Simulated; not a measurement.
Input deck for the program, then the block of the output on the nuclei.

The cell is an entry of the Crystallography Open Database (COD), relaxed with PBE at fixed cell and then changed (z compressed by 2 %, ions relaxed).

```yaml
crystal:
  lattice:
    - [2.7435, 1.5839604635, 4.7399333334]
    - [-2.7435, 1.5839604635, 4.7399333334]
    - [0.0, -3.167920927, 4.7399333334]
  atoms:
    - { symbol: In, position: [0.357917628, 0.357917628, 0.357917628] }
    - { symbol: In, position: [0.142082372, 0.142082372, 0.142082372] }
    - { symbol: In, position: [0.642082372, 0.642082372, 0.642082372] }
    - { symbol: In, position: [0.857917628, 0.857917628, 0.857917628] }
    - { symbol: O, position: [0.5459193591, 0.9540806409, 0.25] }
    - { symbol: O, position: [0.25, 0.5459193591, 0.9540806409] }
    - { symbol: O, position: [0.9540806409, 0.25, 0.5459193591] }
    - { symbol: O, position: [0.4540806409, 0.0459193591, 0.75] }
    - { symbol: O, position: [0.75, 0.4540806409, 0.0459193591] }
    - { symbol: O, position: [0.0459193591, 0.75, 0.4540806409] }
kpoints:
  mp_grid: { grid: [7, 7, 7] }
scf:
  occupations: { method: fermi_dirac, width: 0.02 }
hamiltonian:
  xc: pbe
  pseudopotentials: { kind: paw }
output:
  forces: true
  stress: true
  populations: true
  efg:
    quadrupole_moments_barn: { In: 0.772, O: -0.02558 }
    contact_densities: true
relax:
  f_tol: 0.02
  max_steps: 60
```

```sh
dft run input.yaml --threads 4 --pin off --max-ram 8192MiB --backend cpu --events-out ev --progress --plain --runs-dir out
```

The run relaxes the ions first, and the block belongs to the relaxed positions.

Of the output, the block on the nuclei alone is shown; the set-up, the SCF iterations, energies, forces and stress are cut.

```
--- PAW observables at the nuclei: V_zz in 10²¹ V/m², potentials from the cell's mean, atoms counted from 1 ---
  atom   1  In V_zz =    +5.836778   η = 0.0000   by run symmetry: allowed   C_q = +108.9544 MHz
            electrostatic potential = -7942.170569 V   contact ρ = 1132925.661811 e/Å³
  atom   2  In V_zz =    +5.836778   η = 0.0000   by run symmetry: allowed   C_q = +108.9544 MHz
            electrostatic potential = -7942.170569 V   contact ρ = 1132925.661811 e/Å³
  atom   3  In V_zz =    +5.836778   η = 0.0000   by run symmetry: allowed   C_q = +108.9544 MHz
            electrostatic potential = -7942.170569 V   contact ρ = 1132925.661811 e/Å³
  atom   4  In V_zz =    +5.836778   η = 0.0000   by run symmetry: allowed   C_q = +108.9544 MHz
            electrostatic potential = -7942.170569 V   contact ρ = 1132925.661811 e/Å³
  atom   5  O  V_zz =    -4.281818   η = 0.4571   by run symmetry: allowed   C_q = +2.6484 MHz
            electrostatic potential = -628.101014 V   contact ρ = 2157.859228 e/Å³
  atom   6  O  V_zz =    -4.281818   η = 0.4571   by run symmetry: allowed   C_q = +2.6484 MHz
            electrostatic potential = -628.101014 V   contact ρ = 2157.859228 e/Å³
  atom   7  O  V_zz =    -4.281818   η = 0.4571   by run symmetry: allowed   C_q = +2.6484 MHz
            electrostatic potential = -628.101014 V   contact ρ = 2157.859228 e/Å³
  atom   8  O  V_zz =    -4.281818   η = 0.4571   by run symmetry: allowed   C_q = +2.6484 MHz
            electrostatic potential = -628.101014 V   contact ρ = 2157.859228 e/Å³
  atom   9  O  V_zz =    -4.281818   η = 0.4571   by run symmetry: allowed   C_q = +2.6484 MHz
            electrostatic potential = -628.101014 V   contact ρ = 2157.859228 e/Å³
  atom  10  O  V_zz =    -4.281818   η = 0.4571   by run symmetry: allowed   C_q = +2.6484 MHz
            electrostatic potential = -628.101014 V   contact ρ = 2157.859228 e/Å³
```

The relaxation (4 steps) took 14 s of wall time (53 s of CPU time) and 0.64 GiB at its peak, on 4 threads of Arm Neoverse V2 (aarch64; 8 cores open to the job, memory cap 8.0 GiB, no GPU), a shared host with a load of 0.6 a core.

Without spin–orbit coupling (the program notes it for In) the gradients can shift by some per cent, and by up to a factor of two, as the program warns. At this changed cell the PBE pressure is 12 GPa.
